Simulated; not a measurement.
**ScIn3 (AuCu3-type structure)**

Level of theory: DFT, PBEsol, scalar-relativistic, no spin polarisation; plane waves to 420 eV with PAW datasets, 8×8×8 k-mesh, Gaussian smearing of 0.05 eV; PAW files: the program's generated set soft_2.

```yaml
crystal:
  lattice:
    - [4.45336, 0.00000, 0.00000]
    - [0.00000, 4.45336, 0.00000]
    - [0.00000, 0.00000, 4.45336]
  atoms:
    - { symbol: Sc, position: [0.00000, 0.00000, 0.00000] }
    - { symbol: In, position: [0.00000, 0.50000, 0.50000] }
    - { symbol: In, position: [0.50000, 0.50000, 0.00000] }
    - { symbol: In, position: [0.50000, 0.00000, 0.50000] }
```

The start was a prototype's sites filled with these elements; the Crystallography Open Database holds the compound in this structure.

Cell and atoms are those of this level's equilibrium.

The cell has space group Pm-3m (read at 0.01 Å). In it the stress is 0.00, 0.00, 0.00, 0.00, 0.00, 0.00 GPa and the largest force component 0.000 eV/Å. Each change below starts from this cell, without further relaxation. Stress is in GPa, positive in compression, in the order xx, yy, zz, yz, xz, xy; energies are counted from the cell above and are free energies with the smearing's entropy, which match forces and stress in a metal.

Problem. What happens when atom 2 (In) is moved by 0.08 Å along x?

Solution. The energy changes by 14.3 meV per cell, and the force on it along the shift is -0.359 eV/Å (−F/u = 4.49 eV/Å²). Stress: 0.09, 0.07, 0.07, 0.00, 0.00, 0.00.
```tsv
atom	Fx (eV/Å)	Fy	Fz
Sc1	-0.016	0.000	0.000
In2	-0.359	0.000	0.000
In3	0.188	0.000	0.000
In4	0.188	0.000	0.000
```
In a harmonic crystal the energy would rise by −½F·u = ½ × 4.49 × 0.08² eV = 14.4 meV, which matches.

Problem. What stress follows from an engineering strain of 2 % in zz, atoms carried along?

Solution. -0.91, -0.91, -1.89, 0.00, 0.00, 0.00 GPa; the energy changes by 10.4 meV per cell.
The change of the stress over the strain gives a clamped-atom stiffness of about 94 GPa for this component, a secant value that lies under the elastic constant in tension and over it in compression, by several per cent for each per cent of strain.
In a harmonic crystal the energy would rise by V(½Cε² − σ₀ε), with σ₀ the stress of the unstrained cell, = 10.4 meV, which matches.

The restoring force on the shifted In comes almost entirely from the other In atoms. Its Sc neighbours lie in the plane perpendicular to the shift, so those contacts are bent rather than stretched to first order, whereas the In–In contacts are directly compressed or extended. The small force on Sc therefore says little about the strength of Sc–In bonding. Because periodic images move together, 4.49 eV/Å² describes a rigid sublattice shift, not the displacement of one isolated atom.

Opposite shifts are equivalent by inversion, so the accompanying stress is an even-order, anharmonic effect. Its positive sign means that this displacement favours expansion of the cell, probably through short-range In–In repulsion.

Under axial strain, every atom remains on an inversion centre, so no internal relaxation is driven and the clamped-atom response is also the relaxed one. The larger axial than transverse stress shows resistance to tetragonal distortion, but full mechanical stability would also require the response to a shear that changes the cell angles.

Timing: 3 timed runs behind this (PBEsol single point; inputs of 4 atoms) took 5.5 to 14 s of wall time each, on 4 threads (processor not recorded). Launch command: `dft run input.yaml --threads 4 --pin off --max-ram 4096MiB --backend cpu --events-out ev --progress --plain --runs-dir out`. The program was a development build.
